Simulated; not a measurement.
A relaxed cell of Cs2HfAgCl6 against its rivals

Atoms and cell were relaxed at zero pressure (10.3 % in volume from the start). The relaxed cell:

```
Hf Ag Cs Cl
1.0
     0.00000    5.54516    5.54516
     5.54516    0.00000    5.54516
     5.54516    5.54516    0.00000
Hf Ag Cs Cl
1 1 2 6
Cartesian
  0.0000 0.0000 0.0000
  5.5452 5.5452 5.5452
  8.3177 8.3177 8.3177
  2.7726 2.7726 2.7726
  5.5452 5.5452 8.6039
  5.5452 5.5452 2.4865
  8.6039 5.5452 5.5452
  2.4865 5.5452 5.5452
  5.5452 8.6039 5.5452
  5.5452 2.4865 5.5452
```

Space group Fm-3m (No. 225); conventional cell a = 11.090 Å, b = 11.090 Å, c = 11.090 Å, α = 90.00°, β = 90.00°, γ = 90.00°.

Method: PBE, PAW datasets, plane waves to 420 eV, 6×6×6 Γ-centred mesh, fermi-dirac occupations of width 0.100 eV. Spin: none; no U, no spin-orbit coupling.

**Question.** Where does it lie against the elements?

**Answer.** -1.595 eV an atom at 0 K against the elements' lowest computed crystals and the free molecules of gases, with no empirical correction.

**Question.** Is it stable against splitting into other phases?

**Answer.** Among the phases that we computed and relaxed alike, the lowest mixture with other formulas is 10 % Ag + 90 % Cs2HfCl6 (shares of atoms). The cell lies 272 meV an atom above it, so it would gain by splitting into them.

The start was: a known structure type with other elements put in, at an estimated volume. An invented cell need not be a known compound.

Caveats: an odd electron count without spin, so a state with a moment may lie lower; differences under 20 meV an atom lie within the error of meshes and cutoff; no moments were allowed, so a magnetic state may lie lower; the relaxation keeps the start's symmetry, so a distorted cell may lie lower; a metal without spin among anions, where moments or a distortion may lower the energy.

Timing: the run behind this (10 atoms in its input) needed 2.6 min of wall time on 2 threads of Arm Neoverse V1. Launch command: `dft run input.yaml --threads 2 --pin off --max-ram 3584MiB --backend cpu --events-out ev --progress --plain --runs-dir out`. The host was shared, and the program was a development build.
